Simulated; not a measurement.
Method: DFT PBE, scalar-relativistic, plane waves, PAW, and for the lanthanide a 4f-in-core norm-conserving potential. All cells share a 660 eV cutoff and Γ-centred k meshes spaced at most about 0.3 Å⁻¹ (about 0.25 or finer for metals, 2π included). No spin polarisation.

These are static total energies at zero pressure.

Two relaxed structures of Pr4Sb:

A.

Space group I4/mmm (No. 139). a = 6.200 Å, b = 6.200 Å, c = 10.042 Å, α = 90.00°, β = 90.00°, γ = 90.00°
```
atom  site  symmetry       x       y       z
  Pr    4e       4mm  0.0000  0.0000  0.3057
  Pr    4c      mmm.  0.0000  0.5000  0.0000
  Sb    2a     4/mmm  0.0000  0.0000  0.0000
```

B.

Space group Cmmm (No. 65). a = 5.770 Å, b = 14.219 Å, c = 4.354 Å, α = 90.00°, β = 90.00°, γ = 90.00°
| atom | site | symmetry | x | y | z |
| --- | --- | --- | --- | --- | --- |
| Pr | 4j | m2m | 0.5000 | 0.1228 | 0.5000 |
| Pr | 4i | m2m | 0.5000 | 0.3327 | 0.0000 |
| Sb | 2d | mmm | 0.0000 | 0.0000 | 0.5000 |

Question: Which is lower in energy, and by how much?

Answer: B is lower, by 213 meV/atom. A has space group I4/mmm (No. 139), 38.6 Å³/atom and no gap on its mesh; B has space group Cmmm (No. 65), 35.7 Å³/atom and no gap. Counting Pr atoms around Sb (those within 1.25 times the shortest such distance or 1.15 times the sum of covalent radii, 1.27 where that leaves under three), A has Sb 6 and B has Sb 8. The denser one is the lower, and pressure would at first widen the difference. Origin: A, invented; B, invented, then shaken at random and relaxed again.

These runs have no spin–orbit coupling, which can matter for Sb. Cells relaxed within their symmetry can be saddle points.

The lanthanide is trivalent by construction, without f bands, f moments or other valences.
